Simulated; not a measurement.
# Two states of Rb2Rh2O3

```xyz
7
Lattice="4.0679 0.0391 -0.0446 0.0391 4.0640 0.0762 -0.0925 0.1581 7.7165" Properties=species:S:1:pos:R:3 pbc="T T T"
O     2.9579    1.2024    7.6776
Rb    0.9994    1.0864    5.1016
Rb    3.0242    3.0375    2.5662
Rh    1.0949    1.0551    0.5591
Rh    3.0137    3.2606    7.1768
O     0.9119    0.9996    2.5061
O     2.9758    3.1481    5.3538
```

Method: LDA, with U_eff = 2.01 eV on Rh d, V = 1.5 eV between Rh d and O p within 2.192 Å (all-electron-ortho-atomic projectors); PAW, plane waves to 420 eV, 5×5×3 (shifted by 0, 0.5, 0.5 steps) mesh, fermi-dirac occupations (width 0.0193 eV), atoms fixed.

State A: Rh4 up, Rh5 down (collinear spin). State B: Rh4 up, Rh5 up (collinear spin).

Question: Compare the two self-consistent states.

Answer: State B is lower by 5.4 meV an atom at zero smearing.

```
state  free energy (meV/atom)  largest moment in a small sphere (μB)  net moment (μB/cell)  gap on mesh (eV)  pressure (GPa)  largest force (eV/Å)
    A                     5.4                                   0.39                  0.00              0.20            -6.3                  1.81
    B                     0.0                                   0.50                  2.00              0.13            -6.5                  1.73
```

Origin: a cell with a point defect, so it need not be a known compound. Caveats: an odd or shifted mesh can miss the band edges, so this level's true gap may be smaller; atoms or cell far from equilibrium.

Timing: of two timed runs behind this (inputs of 7 atoms), the shorter took 3.5 min of wall time and the longer 3.8 min, on one thread of Intel Xeon Platinum 8259CL (Skylake/Cascade Lake). Launch command: `dft run input.yaml --threads 1 --pin off --max-ram 2560MiB --backend cpu --events-out ev --progress --plain --runs-dir out`. The hosts were shared, and the program was a development build.
